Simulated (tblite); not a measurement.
**SnCl2 at GFN2-xTB (tblite): moving one setting at a time**

Which settings matter? One reference run, then one change at a time; some changes are unwise on purpose.

Method: GFN2-xTB (tblite), atoms fixed, no spin polarisation, in tblite 0.8.0.

## 1. The system as given

It takes space group P-3m1 (No. 164, trigonal). The conventional cell has a = 4.230 Å, b = 4.230 Å, c = 5.734 Å, α = 90.00°, β = 90.00°, γ = 120.00°. Around Sn (site symmetry -3m) lie 6 Cl at 2.86 Å. Cl (site symmetry 3m) has 3 Sn at 2.86 Å as nearest neighbours.

As a file:

```
Sn Cl
1.0
     4.23027    0.00000    0.00000
    -2.11514    3.66353    0.00000
     0.00000    0.00000    5.73427
Sn Cl
1 2
Direct
  0.00000 0.00000 0.00000
  0.33333 0.66667 0.25955
  0.66667 0.33333 0.74045
```

The structure type (1T (CdI2) bulk) is imposed and need not be the compound's stable one.

## 2. The reference run

run.py reads:

```python
import json
from ase import Atoms
from ase.build import make_supercell
from ase.units import Bohr, GPa, Hartree
from tblite.interface import Calculator

atoms = Atoms(['Sn', 'Cl', 'Cl'],
              cell=[[4.23027433, 0.0, 0.0], [-2.11513717, 3.66352504, 0.0], [0.0, 0.0, 5.73427314]],
              scaled_positions=[[0.0, 0.0, 0.0], [0.333333333, 0.666666667, 0.259552028], [0.666666667, 0.333333333, 0.740447972]],
              pbc=True)
cluster = make_supercell(atoms, [[3, 0, 0], [0, 3, 0], [0, 0, 2]])
calc = Calculator('GFN2-xTB', cluster.numbers, cluster.positions / Bohr, lattice=cluster.cell[:] / Bohr, periodic=cluster.pbc)
calc.set('temperature', 0.02 / Hartree)
calc.set('max-iter', 150)
res = calc.singlepoint()
levels = res.get('orbital-energies') * Hartree
nv = round(res.get('orbital-occupations').sum() / 2)
cells = len(cluster) // len(atoms)
out = {'energy_per_cell': res.get('energy') * Hartree / cells, 'homo': levels[nv - 1], 'lumo': levels[nv],
       'stress': (-res.get('virial') * Hartree / cluster.get_volume() / GPa).tolist(), 'charges': res.get('charges')[:len(atoms)].tolist(), 'electrons': 2 * nv / cells}
json.dump(out, open('results.json', 'w'))
for key, value in out.items():
    print(key, value)
```

The run is started by

```
$ python run.py
```

Standard output:

```text
------------------------------------------------------------
  cycle        total energy    energy error   density error
------------------------------------------------------------
      1     -202.6254324181  -2.0269376E+02   5.8537835E-01
      2     -202.0951866267   5.3024579E-01   4.8489853E-01
      3     -202.8138652237  -7.1867860E-01   2.5090066E-01
      4     -205.3039478030  -2.4900826E+00   4.2356303E-02
      5     -205.2336804768   7.0267326E-02   5.1295542E-02
      6     -205.4183168991  -1.8463642E-01   7.5696886E-03
      7     -205.4198668861  -1.5499870E-03   2.6078471E-03
      8     -205.4199822201  -1.1533406E-04   2.2269586E-03
      9     -205.4201911015  -2.0888132E-04   1.3567259E-03
     10     -205.4202627991  -7.1697652E-05   8.7103633E-04
     11     -205.4202944606  -3.1661435E-05   4.8851336E-04
     12     -205.4203079611  -1.3500569E-05   4.8222377E-05
     13     -205.4203081472  -1.8609404E-07   1.4862280E-05
------------------------------------------------------------

 total:                                   5.512 sec
energy_per_cell -310.5428501243599
homo -11.862464118503178
lumo -6.4612467952112125
stress [[0.9491640978215281, -1.9815225897124166e-06, -1.9857653079231733e-06], [-1.9815225897797655e-06, 0.949161823121824, -5.3125266744970105e-06], [-1.9857653078781353e-06, -5.312526674437948e-06, -2.897884662664877]]
charges [0.6253941489412903, -0.3127008261485909, -0.31269586280263945]
electrons 18.0
```

Wall time 6.5 s (1 thread of Arm Neoverse N1, shared host); peak memory 0.12 GiB.

Gap 5.40 eV; pressure -0.3 GPa. The 54 atoms of the cluster fold only a few k-points onto the zone centre, so gap and energy may not be converged in the cluster's size.

## 3. Change: accuracy = 0.01

Changes to run.py since step 2:

```diff
@@ -14,2 +14,3 @@
 calc.set('max-iter', 150)
+calc.set('accuracy', 0.01)
 res = calc.singlepoint()
```

The run is started by

```
$ python run.py
```

Standard output:

```text
------------------------------------------------------------
  cycle        total energy    energy error   density error
------------------------------------------------------------
      1     -202.6254324181  -2.0269376E+02   5.8537835E-01
      2     -202.0951866267   5.3024579E-01   4.8489853E-01
      3     -202.8138652237  -7.1867860E-01   2.5090066E-01
      4     -205.3039478030  -2.4900826E+00   4.2356303E-02
      5     -205.2336804768   7.0267326E-02   5.1295542E-02
      6     -205.4183168991  -1.8463642E-01   7.5696886E-03
      7     -205.4198668861  -1.5499870E-03   2.6078471E-03
      8     -205.4199822201  -1.1533406E-04   2.2269586E-03
      9     -205.4201911015  -2.0888132E-04   1.3567259E-03
     10     -205.4202627991  -7.1697652E-05   8.7103633E-04
     11     -205.4202944606  -3.1661435E-05   4.8851336E-04
     12     -205.4203079611  -1.3500569E-05   4.8222377E-05
     13     -205.4203081472  -1.8609404E-07   1.4862280E-05
     14     -205.4203081649  -1.7714541E-08   5.7005142E-06
     15     -205.4203081660  -1.1003749E-09   2.6390402E-06
     16     -205.4203081661  -5.3319127E-11   1.6213374E-06
     17     -205.4203081662  -7.3470119E-11   1.4896103E-06
     18     -205.4203081662  -3.7687187E-11   1.6424341E-07
------------------------------------------------------------

 total:                                   6.028 sec
energy_per_cell -310.5428501530519
homo -11.862499883249413
lumo -6.461102299628022
stress [[0.9492432201227289, -1.9798005446737935e-06, -1.9660936788415677e-06], [-1.979800544760125e-06, 0.9492409473671523, -5.324884402325234e-06], [-1.966093678814843e-06, -5.32488440227726e-06, -2.8980306967111837]]
charges [0.6254425909725333, -0.3127304717313608, -0.31272927575197107]
electrons 18.0
```

Run time: 7 s. Hardware: 1 thread of Arm Neoverse N1, shared host; peak memory 0.12 GiB.

Against the reference run the gap moves by 0.00 eV and the energy by 0.0 meV/atom.

## 4. Change: temperature = 0.1

Changes to run.py since step 3:

```diff
@@ -12,5 +12,4 @@
 calc = Calculator('GFN2-xTB', cluster.numbers, cluster.positions / Bohr, lattice=cluster.cell[:] / Bohr, periodic=cluster.pbc)
-calc.set('temperature', 0.02 / Hartree)
+calc.set('temperature', 0.1 / Hartree)
 calc.set('max-iter', 150)
-calc.set('accuracy', 0.01)
 res = calc.singlepoint()
```

The run is started by

```
$ python run.py
```

Standard output:

```text
------------------------------------------------------------
  cycle        total energy    energy error   density error
------------------------------------------------------------
      1     -202.6254324181  -2.0269376E+02   5.8537835E-01
      2     -202.0951865593   5.3024586E-01   4.8489854E-01
      3     -202.8138654793  -7.1867892E-01   2.5090066E-01
      4     -205.3039478254  -2.4900823E+00   4.2356302E-02
      5     -205.2336805186   7.0267307E-02   5.1295540E-02
      6     -205.4183168994  -1.8463638E-01   7.5696871E-03
      7     -205.4198668862  -1.5499869E-03   2.6078468E-03
      8     -205.4199822203  -1.1533403E-04   2.2269583E-03
      9     -205.4201911015  -2.0888123E-04   1.3567258E-03
     10     -205.4202627991  -7.1697616E-05   8.7103639E-04
     11     -205.4202944606  -3.1661438E-05   4.8851339E-04
     12     -205.4203079611  -1.3500570E-05   4.8222369E-05
     13     -205.4203081472  -1.8609379E-07   1.4862269E-05
------------------------------------------------------------

 total:                                   5.526 sec
energy_per_cell -310.54285012435355
homo -11.862464118531038
lumo -6.461246795128462
stress [[0.9491640978530492, -1.9815225893161878e-06, -1.985765314837438e-06], [-1.981522589383832e-06, 0.9491618231533498, -5.312526670769421e-06], [-1.98576531482446e-06, -5.312526670645647e-06, -2.8978846627683987]]
charges [0.6253941489787771, -0.3127008261668145, -0.3126958628244573]
electrons 18.0
```

Wall time 6.5 s (1 thread of Arm Neoverse N1, shared host); peak memory 0.12 GiB.

Against the reference run the gap moves by 0.00 eV and the energy by 0.0 meV/atom.

## 5. Change: temperature = 0.3

Changes to run.py since step 4:

```diff
@@ -12,3 +12,3 @@
 calc = Calculator('GFN2-xTB', cluster.numbers, cluster.positions / Bohr, lattice=cluster.cell[:] / Bohr, periodic=cluster.pbc)
-calc.set('temperature', 0.1 / Hartree)
+calc.set('temperature', 0.3 / Hartree)
 calc.set('max-iter', 150)
```

The run is started by

```
$ python run.py
```

Standard output:

```text
------------------------------------------------------------
  cycle        total energy    energy error   density error
------------------------------------------------------------
      1     -202.6255260873  -2.0269385E+02   5.8538738E-01
      2     -202.0851685269   5.4035756E-01   4.8627834E-01
      3     -202.8495571947  -7.6438867E-01   2.5100846E-01
      4     -205.3070667092  -2.4575095E+00   4.2180723E-02
      5     -205.2395286545   6.7538055E-02   5.0930734E-02
      6     -205.4183850788  -1.7885642E-01   7.3912334E-03
      7     -205.4199266881  -1.5416093E-03   2.5679662E-03
      8     -205.4200366178  -1.0992969E-04   2.1903310E-03
      9     -205.4202327025  -1.9608466E-04   1.3427044E-03
     10     -205.4203009125  -6.8210021E-05   8.7413946E-04
     11     -205.4203331670  -3.2254554E-05   4.8180092E-04
     12     -205.4203462051  -1.3038088E-05   4.7106620E-05
     13     -205.4203463793  -1.7422016E-07   1.3866190E-05
------------------------------------------------------------

 total:                                   5.571 sec
energy_per_cell -310.5429079215253
homo -11.862457623306241
lumo -6.461244673511624
stress [[0.950122516540902, -1.980370471534268e-06, -1.985782748524533e-06], [-1.9803704716098886e-06, 0.9501202432257706, -5.3116088301291684e-06], [-1.9857827485414033e-06, -5.311608830047648e-06, -2.897644294796221]]
charges [0.6253507333600863, -0.3126791756278406, -0.31267456250092585]
electrons 18.0
```

Run time: 6.5 s. Hardware: 1 thread of Arm Neoverse N1, shared host; peak memory 0.12 GiB.

Against the reference run the gap moves by 0.00 eV and the energy by 0.0 meV/atom.

## 6. Change: charge = 2.0

Changes to run.py since step 5:

```diff
@@ -11,4 +11,4 @@
 cluster = make_supercell(atoms, [[3, 0, 0], [0, 3, 0], [0, 0, 2]])
-calc = Calculator('GFN2-xTB', cluster.numbers, cluster.positions / Bohr, lattice=cluster.cell[:] / Bohr, periodic=cluster.pbc)
-calc.set('temperature', 0.3 / Hartree)
+calc = Calculator('GFN2-xTB', cluster.numbers, cluster.positions / Bohr, lattice=cluster.cell[:] / Bohr, charge=2.0, periodic=cluster.pbc)
+calc.set('temperature', 0.02 / Hartree)
 calc.set('max-iter', 150)
```

The run is started by

```
$ python run.py
```

Standard output:

```text
------------------------------------------------------------
  cycle        total energy    energy error   density error
------------------------------------------------------------
      1     -202.0656351745  -2.0213396E+02   5.8066524E-01
      2     -201.5785508727   4.8708430E-01   4.7823707E-01
      3     -201.7307852596  -1.5223439E-01   2.4330461E-01
      4     -204.3737643690  -2.6429791E+00   4.6237873E-02
      5     -204.2678280840   1.0593628E-01   5.8073705E-02
      6     -204.5175025281  -2.4967444E-01   8.1377919E-03
      7     -204.5185147287  -1.0122006E-03   4.1804989E-03
      8     -204.5193405437  -8.2581502E-04   2.4790657E-03
      9     -204.5196055230  -2.6497924E-04   1.5084680E-03
     10     -204.5196781566  -7.2633663E-05   1.1389159E-03
     11     -204.5197159902  -3.7833611E-05   8.4279920E-04
     12     -204.5197509522  -3.4961929E-05   4.0287726E-04
     13     -204.5197608850  -9.9328388E-06   1.5495182E-04
     14     -204.5197620743  -1.1892772E-06   2.1380473E-05
     15     -204.5197621023  -2.8028182E-08   1.1338694E-05
------------------------------------------------------------

 total:                                   5.722 sec
energy_per_cell -309.1814553432222
homo -12.699878651111659
lumo -12.69987864831569
stress [[0.6657504901844732, -1.2042412613505767e-05, -1.4389002602482645e-06], [-1.2042412613526124e-05, 0.665736592328397, -4.589678458573828e-06], [-1.4389002602052894e-06, -4.589678458591255e-06, -3.246954029399049]]
charges [0.6374624560781903, -0.26317819553619926, -0.2631774301684015]
electrons 17.88888888888889
```

It took 6.7 s on 1 thread of Arm Neoverse N1, shared host; peak memory 0.12 GiB.

A charged periodic cell is another system, so nothing is compared.

## 7. Change: cluster = 1x1x1

Changes to run.py since step 6:

```diff
@@ -10,4 +10,4 @@
               pbc=True)
-cluster = make_supercell(atoms, [[3, 0, 0], [0, 3, 0], [0, 0, 2]])
-calc = Calculator('GFN2-xTB', cluster.numbers, cluster.positions / Bohr, lattice=cluster.cell[:] / Bohr, charge=2.0, periodic=cluster.pbc)
+cluster = make_supercell(atoms, [[1, 0, 0], [0, 1, 0], [0, 0, 1]])
+calc = Calculator('GFN2-xTB', cluster.numbers, cluster.positions / Bohr, lattice=cluster.cell[:] / Bohr, periodic=cluster.pbc)
 calc.set('temperature', 0.02 / Hartree)
```

The run is started by

```
$ python run.py
```

Standard output:

```text
------------------------------------------------------------
  cycle        total energy    energy error   density error
------------------------------------------------------------
      1     -11.16823722686  -1.1172033E+01   8.8111977E-01
      2     -11.21976169561  -5.1524469E-02   1.4748035E+00
      3     -9.088968054047   2.1307936E+00   3.1804459E+00
      4     -10.56496161627  -1.4759936E+00   1.4252000E+00
      5     -11.23175804590  -6.6679643E-01   4.0727295E-01
      6     -11.29888329823  -6.7125252E-02   3.9542119E-01
      7     -11.34033318591  -4.1449888E-02   1.7109298E-01
      8     -11.35219780225  -1.1864616E-02   5.2559789E-02
      9     -11.35292631070  -7.2850845E-04   3.8947664E-02
     10     -11.35353919288  -6.1288218E-04   2.2964929E-02
     11     -11.35369506847  -1.5587559E-04   1.3023917E-02
     12     -11.35371538692  -2.0318451E-05   1.0094834E-02
     13     -11.35371290246   2.4844540E-06   1.0815133E-02
     14     -11.35374254807  -2.9645604E-05   3.8567271E-03
     15     -11.35374627620  -3.7281296E-06   8.1001628E-04
     16     -11.35374643362  -1.5741896E-07   1.3289430E-04
     17     -11.35374643406  -4.4479620E-10   1.2444901E-04
     18     -11.35374643668  -2.6192737E-09   7.1443062E-05
     19     -11.35374643705  -3.7051251E-10   4.1919462E-06
------------------------------------------------------------

 total:                                   0.346 sec
energy_per_cell -308.95117712138625
homo -12.281935285346416
lumo -6.11540627633858
stress [[20.25705368036772, -2.3662368066507748e-05, -2.753357148747471e-06], [-2.3662368066763603e-05, 20.257026388769777, -1.8832374161319134e-05], [-2.753357149272424e-06, -1.8832374161025844e-05, -8.79681273934818]]
charges [0.8350903984085757, -0.4175475455597807, -0.4175428528487977]
electrons 18.0
```

Wall time 1.3 s (1 thread of Arm Neoverse N1, shared host); peak memory 0.093 GiB.

Against the reference run the gap moves by +0.77 eV and the energy by +530.6 meV/atom. One cell at the zone centre alone can't describe the crystal.

## 8. Change: cluster = 4x4x3

Changes to run.py since step 7:

```diff
@@ -10,3 +10,3 @@
               pbc=True)
-cluster = make_supercell(atoms, [[1, 0, 0], [0, 1, 0], [0, 0, 1]])
+cluster = make_supercell(atoms, [[4, 0, 0], [0, 4, 0], [0, 0, 3]])
 calc = Calculator('GFN2-xTB', cluster.numbers, cluster.positions / Bohr, lattice=cluster.cell[:] / Bohr, periodic=cluster.pbc)
```

The run is started by

```
$ python run.py
```

Standard output:

```text
------------------------------------------------------------
  cycle        total energy    energy error   density error
------------------------------------------------------------
      1     -540.2739615363  -5.4045616E+02   6.3240706E-01
      2     -538.5882432251   1.6857183E+00   5.3050572E-01
      3     -539.6877798828  -1.0995367E+00   2.6218870E-01
      4     -547.3928030692  -7.7050232E+00   4.7268424E-02
      5     -547.2097399886   1.8306308E-01   5.4886709E-02
      6     -547.8167075713  -6.0696758E-01   8.5872782E-03
      7     -547.8162140224   4.9354898E-04   3.2945443E-03
      8     -547.8177230643  -1.5090420E-03   1.9736404E-03
      9     -547.8181728969  -4.4983252E-04   1.1796232E-03
     10     -547.8182464927  -7.3595833E-05   8.2968152E-04
     11     -547.8182804148  -3.3922096E-05   6.7776564E-04
     12     -547.8183494072  -6.8992443E-05   5.5501340E-05
     13     -547.8183494582  -5.0928634E-08   9.0422230E-06
------------------------------------------------------------

 total:                                  33.685 sec
energy_per_cell -310.56034538204295
homo -11.963301143279647
lumo -6.438438450473861
stress [[0.7412971036738981, -3.211220591706536e-06, -1.869769210270344e-07], [-3.211220591663074e-06, 0.7412933729657427, -1.3952807000731679e-06], [-1.8697692109196782e-07, -1.39528069998197e-06, -3.091883702093938]]
charges [0.6210633794881966, -0.31053832018764616, -0.3105347737436658]
electrons 18.0
```

It took 35 s on 1 thread of Arm Neoverse N1, shared host; peak memory 0.32 GiB.

Against the reference run the gap moves by +0.12 eV and the energy by -5.8 meV/atom. Another cluster folds other k-points onto the zone centre, and changes which images the real-space sums reach.

## 9. Results

| change | ends | gap (eV) | energy (meV/atom) | pressure (GPa) | time |
| --- | --- | --- | --- | --- | --- |
| none | converged | 5.40 | 0 | -0.3 | 6.5 s |
| accuracy = 0.01 | converged | 0.00 | 0.0 | 0.0 | 7 s |
| temperature = 0.1 | converged | 0.00 | 0.0 | 0.0 | 6.5 s |
| temperature = 0.3 | converged | 0.00 | 0.0 | 0.0 | 6.5 s |
| charge = 2.0 | converged | – | – | – | 6.7 s |
| cluster = 1x1x1 | converged | +0.77 | +530.6 | +10.9 | 1.3 s |
| cluster = 4x4x3 | converged | +0.12 | -5.8 | -0.2 | 35 s |

The first row holds values, the others changes from it. Keys are the program's: temperature in eV (tblite) or K (CP2K), cutoffs in Ry, CUTOFP in Å. Among the numerical settings, cluster = 1x1x1 moves the energy most (+530.6 meV/atom). The changed runs test settings; they are no properties of the crystal.
